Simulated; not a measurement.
## Computed properties of YSc3O6 (A-La2O3 sites, Pm)

All numbers come from an electronic-structure code. The calculation is non-magnetic, and the structure need not be a phase that has been made.

A 10-atom cell of YSc3O6 built on A-La2O3 (relaxed group Pm), relaxed with r2SCAN. Space group Pm (No. 6), monoclinic; a = 5.653 Å, b = 3.491 Å, c = 5.911 Å, β = 91.1° in the conventional setting, 11.66 Å³ an atom. Sc has 7 O at 2.03–2.50 Å; Sc has 7 O at 2.03–2.51 Å; O has 4 Sc at 2.02–2.26 Å; O has 3 Sc at 2.04–2.18 Å and 1 Y at 2.20 Å; O has 4 Sc at 2.27–2.57 Å and 2 Y at 2.40 Å; Y has 7 O at 2.18–2.45 Å; Sc has 7 O at 2.02–2.57 Å; O has 3 Sc at 2.06–2.07 Å and 1 Y at 2.45 Å (further sites aren't listed).

```cif
data_structure
_symmetry_space_group_name_H-M 'P 1'
_symmetry_Int_Tables_number 1
_cell_length_a 5.6534
_cell_length_b 3.4912
_cell_length_c 5.9112
_cell_angle_alpha 90.000
_cell_angle_beta 88.890
_cell_angle_gamma 90.000
_cell_volume 116.65
loop_
_atom_site_label
_atom_site_type_symbol
_atom_site_fract_x
_atom_site_fract_y
_atom_site_fract_z
_atom_site_occupancy
Sc1 Sc 0.74889 0.00000 0.32425 1
Sc2 Sc 0.25289 0.50000 0.17921 1
O1 O 0.34828 0.00000 0.32836 1
O2 O 0.63867 0.50000 0.18338 1
O3 O 0.98959 0.00000 0.01201 1
Y1 Y 0.76988 0.50000 0.83145 1
Sc3 Sc 0.26661 0.00000 0.66311 1
O4 O 0.33625 0.50000 0.83607 1
O5 O 0.63888 0.00000 0.65232 1
O6 O 0.01007 0.50000 0.48984 1
```

Band edges at fixed r2SCAN geometry:

| level | k mesh | gap (eV) | kind | edges | least direct gap (eV) | rough cost |
| --- | --- | --- | --- | --- | --- | --- |
| PBE | 4×8×4 | 3.57 | indirect | Γ → Γ–Z (0.70) | 4.04 | 60 core-seconds |
| PBE+SOC | 4×8×4 | 3.57 | indirect | Γ → Γ–Z (0.72) | 4.04 | 4 core-minutes |
| r2SCAN | 4×8×4 | 4.04 | indirect | Γ → Γ–Z (0.72) | 4.57 | 80 core-seconds |
| HSE06 | 4×4×4 | 5.23 | indirect | Γ → Γ–Z (0.72) | 5.62 | 10 core-minutes |
| PBE0 | 4×4×4 | 5.98 | indirect | Γ → Γ–Z (0.72) | 6.36 | 11 core-minutes |

PBE: smearing of 0.02 eV; the others have fixed occupations.
Wave cutoffs: 420 eV, 500 eV (r2SCAN).
Points off the special ones are mesh points or PBE's searched band edges, reused at the other levels.
Costs come from shared machines and give only the order; PBE's includes the band path. The runs had 4 threads of Arm Neoverse V2, with other jobs on the host.

HSE06 gives an indirect gap of 5.23 eV, from Γ to Γ–Z (0.72 of the way from Γ); the least direct gap is 5.62 eV at Γ. Spin-orbit coupling changes the PBE gap by -0.004 eV, to 3.57 eV.

r2SCAN covers 28 % of the step from PBE to HSE06, while HSE06 needs about 8 times r2SCAN's rough cost (on a coarser mesh). For gaps to 0.1 eV, spin-orbit coupling (up to 0.01 eV here) can be left out. Among these functionals the gap stays indirect.

r2SCAN (ground state on 4×6×4): The clamped-ion dielectric constant comes out as a tensor with principal values 4.30, 4.65, 4.69. Born charges, averaged over directions: Sc +3.71 to +3.79, O -2.55 to -2.48, Y +3.86 e.

Only the levels marked +SOC include spin-orbit coupling.
